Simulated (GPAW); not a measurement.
Crystal: SnS.

```xyz
2
Lattice="3.6632 0.0000 0.0000 0.0000 3.6632 0.0000 0.0000 0.0000 3.6632" Properties=species:S:1:pos:R:3 pbc="T T T"
Sn    0.0000    0.0000    0.0000
S     1.8316    1.8316    1.8316
```

The cell was built by a generator and needn't be a form met in nature.

Base run:

```yaml
Program: GPAW 26.7.0
Functional: RPBE
Potentials_or_basis: the program's PAW data sets (release 1.2.1) made for this functional
Cutoff: 600 eV
Basis: pw
k_mesh: 7 × 7 × 7
Occupations: fermi-dirac, width 0.05 eV
Spin: no spin polarisation
```

Its results: pressure -3.1 GPa.

Q: The run is repeated on the same cell with these changes: functional from RPBE to BLYP; potentials or basis from the program's PAW data sets (release 1.2.1) made for this functional to PAW data sets generated in the run's folder for this functional. What comes out?

A: Pressure -0.3 GPa.

Wall time of the runs with 2 atoms in the input: RPBE band structure, 46 s; BLYP band structure, 49 s. They ran on one thread of Arm Neoverse V2. Each time covers all that its run computed. The hosts were shared, so the times are rough.
